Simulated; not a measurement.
Method: DFT PBE, scalar-relativistic, plane waves, PAW. All cells share a 420 eV cutoff and Γ-centred k meshes spaced about 0.3 Å⁻¹ or finer (0.25 for metals, 2π included). No spin polarisation.

Temperature and zero-point effects are left out.

Two relaxed structures of BeZn2O3:

A.

```xyz
6
Lattice="-1.5124 4.6048 2.2106 1.5124 -4.6048 2.2106 1.5124 4.6048 -2.2106" Properties=species:S:1:pos:R:3 pbc="T T T"
Be    0.0000    0.0000    0.0340
Zn    0.0000    6.0931    0.0181
Zn    0.0000    3.1165    0.0181
O     1.5124    3.2428   -1.2595
O     0.0000    1.3620    0.9511
O     0.0000    4.6048    1.3436
```

B.

```xyz
12
Lattice="4.6431 -2.6767 0.0000 4.6431 2.6767 0.0000 0.0000 0.0000 4.9238" Properties=species:S:1:pos:R:3 pbc="T T T"
Be    4.6431   -1.8447    2.4536
Be    4.6431    1.8447    4.9155
Zn    6.1264    0.9396    2.4627
Zn    6.1264   -0.9396    0.0008
Zn    3.1599   -0.9396    0.0008
Zn    3.1599    0.9396    2.4627
O     6.0026   -1.0024    2.9182
O     3.2836   -1.0024    2.9182
O     4.6431    2.0292    3.2339
O     6.0026    1.0024    0.4563
O     3.2836    1.0024    0.4563
O     4.6431   -2.0292    0.7720
```

Problem. Which form is favoured at zero pressure, and by what margin per atom?

Solution. B is lower, by 40 meV/atom. A has Be and Zn ordered on zinc blende sites, space group Imm2 (No. 44), 10.3 Å³/atom and a gap of 1.72 eV on its mesh; B has Be and Zn ordered on wurtzite sites, space group Cmc2_1 (No. 36), 10.2 Å³/atom and a gap of 2.07 eV. Counting O atoms around Be and Zn (those within 1.25 times the shortest such distance or 1.15 times the sum of covalent radii), A and B both have Be 4, Zn 4. Both come from trial cells of a structure search.

Kohn–Sham gaps at this level usually fall short of measured ones. With atoms moved at random, A and B came back.

Wall times, where recorded: PBE cell relaxation (2 runs, 6 to 12 atoms), 2.4 to 4 min each on one thread; PBE phonon run, 11 min on 3 threads. They ran on Arm Neoverse V2. Launch command of the longest: `dft run input.yaml --threads 3 --pin off --max-ram 7680MiB --backend cpu --events-out ev --progress --plain --runs-dir out`. This isn't a like-for-like benchmark. The hosts were shared, and the program was a development build.
